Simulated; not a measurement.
Consider a crystal of GaP in space group Pm-3n (No. 223), with Ga on 6d; P on 6c. A trial structure of GaP was built thus: 4-connected net, two elements alternating.

Computed with DFT PBE, scalar-relativistic, plane waves, PAW. Cutoff 420 eV, Γ-centred mesh, Gaussian smearing, no spin polarisation.

The zero of energy is the elements' standard structures at the same level; no fitted shifts are applied. The references include black phosphorus.

Problem. Predict the relaxed structure.

Solution.

Space group Pm-3n (No. 223). a = 6.783 Å, b = 6.783 Å, c = 6.783 Å, α = 90.00°, β = 90.00°, γ = 90.00°
```csv
atom,site,symmetry,x,y,z
Ga,6d,-4m.2,0.7500,0.5000,0.0000
P,6c,-4m.2,0.5000,0.7500,0.0000
```

Around Ga lie 4 P at 2.40 Å; around P lie 4 Ga at 2.40 Å.

Problem. Where does its energy lie, and is it a metal?

Solution. The formation energy is −0.261 eV/atom and the gap on the 4×4×4 mesh of the 12-atom cell is 1.00 eV. Whether it is stable depends on the other phases of the system, which aren't compared here.

The last run used Gaussian smearing of 0.02 eV. Kohn–Sham gaps at this level usually fall short of measured ones. The reference form of P is held partly by dispersion forces, which this level lacks. A later test with randomly moved atoms came back to the same energy, though modes that don't fit the test's cell weren't probed.

Wall time of the runs with 12 atoms in the input, where recorded: PBE single point, 10 s; PBE cell relaxation (2 runs), 40 to 61 s each. They ran on one thread of Arm Neoverse V2. The times give a sense of scale, and aren't a controlled comparison. The hosts were shared with other jobs. The program was a development build.
